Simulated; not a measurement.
Computed with an electronic-structure code, DFT PBE, scalar-relativistic, plane waves, PAW. Several structures of ZnPd4F3 were relaxed, and the powder pattern of one of them was computed from 10° to 70° in 2θ (λ = 1.5406 Å; lines under 1 % are left out).

Cu Kα1 powder pattern (kinematic, no thermal factors).
```
2θ (°)  relative intensity
 11.65                  32
 22.22                  14
 23.42                  15
 25.16                   6
 31.62                 100
 32.51                  10
 33.81                  44
 35.45                  65
 39.73                  77
 42.24                   2
 45.33                  76
 46.97                   4
 48.23                  65
 51.04                   3
 51.64                   7
 52.54                   2
 53.41                   2
 56.88                   4
 58.54                   4
 58.83                  55
 60.99                   3
 66.04                  22
 67.33                   1
```

Problem. Which structure gives it?
1.

```
Zn Pd F
1.0
     4.74939    0.00000    0.00000
    -2.37469    4.11309    0.00000
     0.00000    0.00000    5.76076
Zn Pd F
1 4 3
Cartesian
  0.0000 0.0000 4.8892
  0.0000 2.7421 0.5404
  2.3747 1.3710 0.5160
  2.3747 1.3710 3.3532
  0.0000 0.0000 1.5313
  -1.1703 3.4178 3.4284
  0.0000 1.3907 3.4284
  1.1703 3.4178 3.4284
```

2.

```
Zn Pd F
1.0
     5.46590    0.00000    0.00000
    -2.73295    4.73361    0.00000
     0.00000    0.00000    4.47448
Zn Pd F
1 4 3
Direct
  0.00000 0.00000 0.00000
  0.50000 0.00000 0.50000
  0.00000 0.50000 0.50000
  0.50000 0.50000 0.50000
  0.00000 0.00000 0.50000
  0.50000 0.00000 0.00000
  0.00000 0.50000 0.00000
  0.50000 0.50000 0.00000
```

3.

```
Zn Pd F
1.0
     3.99808    0.00000    0.00000
     0.00000    3.99808    0.00000
     0.00000    0.00000    7.58941
Zn Pd F
1 4 3
Cartesian
  0.0000 0.0000 3.7947
  0.0000 1.9990 1.3647
  1.9990 0.0000 6.2248
  0.0000 1.9990 6.2248
  1.9990 0.0000 1.3647
  0.0000 1.9990 3.7947
  1.9990 0.0000 3.7947
  0.0000 0.0000 0.0000
```

4.

```
Zn Pd F
1.0
     3.21145   -6.28359    0.00000
     3.21145    6.28359    0.00000
     0.00000    0.00000    2.97022
Zn Pd F
1 4 3
Direct
  0.00000 0.00000 0.50000
  0.33785 0.09841 0.00000
  0.90159 0.66215 0.00000
  0.09841 0.33785 0.00000
  0.66215 0.90159 0.00000
  0.26830 0.73170 0.00000
  0.73170 0.26830 0.00000
  0.50000 0.50000 0.00000
```

Solution. 3. Its strongest line, at 2θ = 31.62°, has d = λ/(2 sin θ) = 2.827 Å and is the (1 1 0) reflection of the conventional P4/mmm cell with a = 3.998 Å, c = 7.589 Å. The others have their strongest lines at 37.9° (1); 38.0° (2); 40.1° (4).

The cells needn't be stable.
